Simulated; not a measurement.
What does the program print for the nuclei with this input?

The cell is a computed structure from the Materials Project (it need not be an observed phase), ions relaxed with PBE at fixed cell.

```yaml
crystal:
  lattice:
    - [4.699526, 0.0, 0.0]
    - [-1.791213, 5.912505, 0.0]
    - [-1.156024, -1.13653, 6.306945]
  atoms:
    - { symbol: Li, position: [0.7707075668, 0.3346065908, 0.1854739506] }
    - { symbol: Li, position: [0.5780088292, 0.317517025, 0.6632902178] }
    - { symbol: Li, position: [0.4219911708, 0.682482975, 0.3367097822] }
    - { symbol: Li, position: [0.2292924332, 0.6653934092, 0.8145260494] }
    - { symbol: Be, position: [0.0854355732, 0.2078898502, 0.8709018063] }
    - { symbol: Be, position: [0.2373860773, 0.1931975217, 0.2587490767] }
    - { symbol: Be, position: [0.9145644268, 0.7921101498, 0.1290981937] }
    - { symbol: Be, position: [0.7626139227, 0.8068024783, 0.7412509233] }
    - { symbol: H, position: [0.8368045519, 0.6101887429, 0.664965008] }
    - { symbol: H, position: [0.7374149292, 0.6279569995, 0.230107996] }
    - { symbol: H, position: [0.1783256035, 0.7400224767, 0.09463348] }
    - { symbol: H, position: [0.4794535106, 0.8081227757, 0.6217479741] }
    - { symbol: H, position: [0.6931093321, 0.8036391371, 0.9477677161] }
    - { symbol: H, position: [0.1631954481, 0.3898112571, 0.335034992] }
    - { symbol: H, position: [0.5205464894, 0.1918772243, 0.3782520259] }
    - { symbol: H, position: [0.0260872713, 0.9923826606, 0.7297384958] }
    - { symbol: H, position: [0.2625850708, 0.3720430005, 0.769892004] }
    - { symbol: H, position: [0.9739127287, 0.0076173394, 0.2702615042] }
    - { symbol: H, position: [0.3068906679, 0.1963608629, 0.0522322839] }
    - { symbol: H, position: [0.8216743965, 0.2599775233, 0.90536652] }
kpoints:
  mp_grid: { grid: [6, 5, 5] }
scf:
  occupations: { method: fermi_dirac, width: 0.02 }
hamiltonian:
  xc: r2scan
  pseudopotentials: { kind: paw }
output:
  forces: true
  stress: true
  populations: true
  efg:
    quadrupole_moments_barn: { Li: -0.0401, Be: 0.05288, H: 0.00285783 }
    contact_densities: true
```

```sh
dft run input.yaml --threads 1 --pin off --max-ram 2560MiB --backend cpu --events-out ev --progress --plain --runs-dir out
```

Of the output, the block on the nuclei alone is shown; the set-up, the SCF iterations, energies, forces and stress are cut. One atom of each set with nearly equal values is shown.

```
--- PAW observables at the nuclei: V_zz in 10²¹ V/m², potentials from the cell's mean, atoms counted from 1 ---
  atom   1  Li V_zz =    +0.040667   η = 0.9406   by run symmetry: allowed   C_q = -0.0394 MHz
            electrostatic potential = -162.504831 V   contact ρ = 94.022926 e/Å³
  atom   2  Li V_zz =    -0.071950   η = 0.6573   by run symmetry: allowed   C_q = +0.0698 MHz
            electrostatic potential = -162.437501 V   contact ρ = 94.030455 e/Å³
  atom   5  Be V_zz =    -0.307985   η = 0.9930   by run symmetry: allowed   C_q = -0.3938 MHz
            electrostatic potential = -235.602152 V   contact ρ = 237.841258 e/Å³
  atom   6  Be V_zz =    -0.304230   η = 0.8637   by run symmetry: allowed   C_q = -0.3890 MHz
            electrostatic potential = -235.817011 V   contact ρ = 237.871523 e/Å³
  atom   9  H  V_zz =    +0.844553   η = 0.4379   by run symmetry: allowed   C_q = +0.0584 MHz
            electrostatic potential = -37.110643 V   contact ρ = 3.063129 e/Å³
  atom  10  H  V_zz =    +0.894459   η = 0.5644   by run symmetry: allowed   C_q = +0.0618 MHz
            electrostatic potential = -37.081829 V   contact ρ = 3.071362 e/Å³
  atom  11  H  V_zz =    +0.905600   η = 0.5045   by run symmetry: allowed   C_q = +0.0626 MHz
            electrostatic potential = -36.936817 V   contact ρ = 3.046909 e/Å³
  atom  12  H  V_zz =    +0.803194   η = 0.4123   by run symmetry: allowed   C_q = +0.0555 MHz
            electrostatic potential = -36.989735 V   contact ρ = 3.015059 e/Å³
  atom  13  H  V_zz =    +1.165515   η = 0.5502   by run symmetry: allowed   C_q = +0.0805 MHz
            electrostatic potential = -36.319310 V   contact ρ = 3.168508 e/Å³
  atom  16  H  V_zz =    +1.114897   η = 0.5082   by run symmetry: allowed   C_q = +0.0770 MHz
            electrostatic potential = -36.402910 V   contact ρ = 3.115498 e/Å³
```

The run took 73 s of wall time (73 s of CPU time) and 0.96 GiB at its peak, on 1 thread of Arm Neoverse V1 (aarch64; 8 cores open to the job, memory cap 2.5 GiB, no GPU), a shared host with a load of 0.7 a core.

With these PAW files V_zz is typically within 2 to 3 % of all-electron values, but misses above 10 % occur on Li.
